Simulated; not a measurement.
A relaxed cell of AlGaO3 is given with its symmetry left out. The cell was found from a structure generator's guess, not taken from experiment.

These are results of an electronic-structure code, DFT PBE, scalar-relativistic, plane waves, PAW, not measurements. Cutoff 420 eV, Γ-centred mesh, Gaussian smearing, no spin polarisation.

```yaml
crystal:
  lattice:
    - [2.46673, 1.42417, 4.44579]
    - [-2.46673, 1.42417, 4.44579]
    - [0.00000, -2.84833, 4.44579]
  atoms:
    - { symbol: Al, position: [0.64947, 0.64947, 0.64947] }
    - { symbol: Al, position: [0.14947, 0.14947, 0.14947] }
    - { symbol: Ga, position: [0.85887, 0.85887, 0.85887] }
    - { symbol: Ga, position: [0.35887, 0.35887, 0.35887] }
    - { symbol: O, position: [0.04163, 0.43349, 0.76653] }
    - { symbol: O, position: [0.76653, 0.04163, 0.43349] }
    - { symbol: O, position: [0.43349, 0.76653, 0.04163] }
    - { symbol: O, position: [0.93349, 0.54163, 0.26653] }
    - { symbol: O, position: [0.26653, 0.93349, 0.54163] }
    - { symbol: O, position: [0.54163, 0.26653, 0.93349] }
```

Energies over the elements count from the elements' standard structures at the same level (O₂ as a molecule), with no fitted energy shifts.

Question: Find its symmetry and describe it.

Answer: R3c (No. 161), with Al and Ga ordered on corundum sites. Conventional cell: a = 4.933 Å, c = 13.337 Å. Al has 6 O at 1.89–1.99 Å; Ga has 3 O at 1.93 Å and 3 O at 2.12 Å; O is surrounded by 2 Al at 1.89–1.99 Å, 1 Ga at 1.93 Å and 1 Ga at 2.12 Å.

Question: How far does it lie from the elements in energy?

Answer: −2.379 eV/atom. Whether it is stable depends on the other phases of the system, which aren't compared here.

Question: Is it a metal?

Answer: No, the gap on the 6×6×6 mesh is 3.66 eV.

The last run used a 6×6×6 mesh for its 10-atom cell and Gaussian smearing of 0.02 eV. Kohn–Sham gaps at this level usually fall short of measured ones. A later test with randomly moved atoms came back to the same energy, though modes that don't fit the test's cell weren't probed.

Wall time of the runs with 10 atoms in the input, where recorded: PBE single point, 13 s; PBE cell relaxation (2 runs), 27 s to 2.4 min each. They ran on one thread of Intel Xeon Platinum 8259CL (Skylake/Cascade Lake). Launch command: `dft run input.yaml --threads 1 --pin off --max-ram 2560MiB --backend cpu --events-out ev --progress --plain --runs-dir out`. Each time covers all that its run computed. The hosts were shared with other jobs. The program was a development build.
